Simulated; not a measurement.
# Two states of CoF$_{6}$

```
CELL_PARAMETERS angstrom
-0.04954 3.63381 3.92528
4.07084 -0.19124 4.06698
4.00548 3.71014 -0.12588
ATOMIC_POSITIONS crystal
Co 0.02282 0.02904 0.97238
F 0.70273 0.28631 0.25753
F 0.30768 0.75630 0.21441
F 0.28389 0.69771 0.72606
F 0.73892 0.29265 0.72129
F 0.28713 0.18764 0.75751
F 0.73481 0.75618 0.25128
```

Method: PBE, with U_eff = 6.32 eV on Co d (all-electron-ortho-atomic projectors); PAW, plane waves to 420 eV, 4×4×4 (shifted by 0, 0.5, 0.5 steps) mesh, fermi-dirac occupations (width 0.1 eV), atoms fixed.

State A: no moments (no spin polarisation). State B: Co1 up, F2 up, F3 up, F4 up, F5 up, F6 up, F7 up (collinear spin).

Problem. Compare the two self-consistent states.

Solution. State B is lower by 311.5 meV an atom at zero smearing; in free energy at this smearing B lies -290.9 meV an atom from A.

```csv
state,free energy (meV/atom),largest moment in a small sphere (μB),net moment (μB/cell),gap on mesh (eV),pressure (GPa),largest force (eV/Å)
A,290.9,0.00,0.00,metal,-8.6,2.22
B,0.0,2.89,6.94,metal,-4.3,1.66
```

Origin: a cell with a point defect, so it need not be a known compound. Caveats: another magnetic order, which this cell may not hold, can open a gap; the k mesh is coarse if the cell is a metal; atoms or cell far from equilibrium; odd electron count without spin polarisation, so a magnetic state may lie lower.

Of two timed runs behind this (inputs of 7 atoms), the shorter needed 50 s of wall time and the longer 76 s, on one thread (processor not recorded). The program was a development build.
